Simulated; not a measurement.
The calculation used DFT PBE, scalar-relativistic, plane waves, PAW. All cells share a 420 eV cutoff and Γ-centred k meshes spaced at most about 0.3 Å⁻¹ (2π included). No spin polarisation in the final relaxations.

These are static total energies at zero pressure. All come from trial cells, and lower structures may exist.

Problem. These unrelaxed guesses for Cd₂HgS₃ are each relaxed within their symmetry. Order them by the energy at which they end, lowest first.
A.

```
Cd Hg S
1.0
     3.67750   -2.12321    0.00000
     3.67750    2.12321    0.00000
     0.00000    0.00000    9.34022
Cd Hg S
2 1 3
Direct
  0.00000 0.24155 0.66667
  0.75845 0.00000 0.33333
  0.24155 0.75845 0.00000
  0.00000 0.54349 0.16667
  0.54349 0.45651 0.50000
  0.45651 0.00000 0.83333
```

B.

```
Cd Hg S
1.0
     4.10485    0.00000    0.00000
    -2.05242    3.55490    0.00000
     0.00000    0.00000   19.99111
Cd Hg S
4 2 6
Direct
  0.33333 0.66667 0.00000
  0.33333 0.66667 0.33333
  0.66667 0.33333 0.16667
  0.66667 0.33333 0.50000
  0.33333 0.66667 0.66667
  0.66667 0.33333 0.83333
  0.33333 0.66667 0.12500
  0.33333 0.66667 0.45833
  0.33333 0.66667 0.79167
  0.66667 0.33333 0.29167
  0.66667 0.33333 0.62500
  0.66667 0.33333 0.95833
```

Solution. B (ends in P3m1, 0 meV/atom), A (ends in C2, 70 meV/atom).

Spin–orbit coupling, which can matter for Hg, is left out. Cells relaxed within their symmetry can be saddle points. Some types were kept out of the candidates beforehand, so the set may lack a known form.

Of two of the runs behind this (PBE cell relaxation; inputs of 6 to 12 atoms), the shorter took 7.6 min of wall time and the longer 14 min, on one thread of Intel Xeon at 2.5 GHz (Skylake/Cascade Lake). Launch command: `dft run input.yaml --threads 1 --pin off --max-ram 2560MiB --backend cpu --events-out ev --progress --plain --runs-dir out`. The hosts were shared, so the times are rough. The program was a development build.
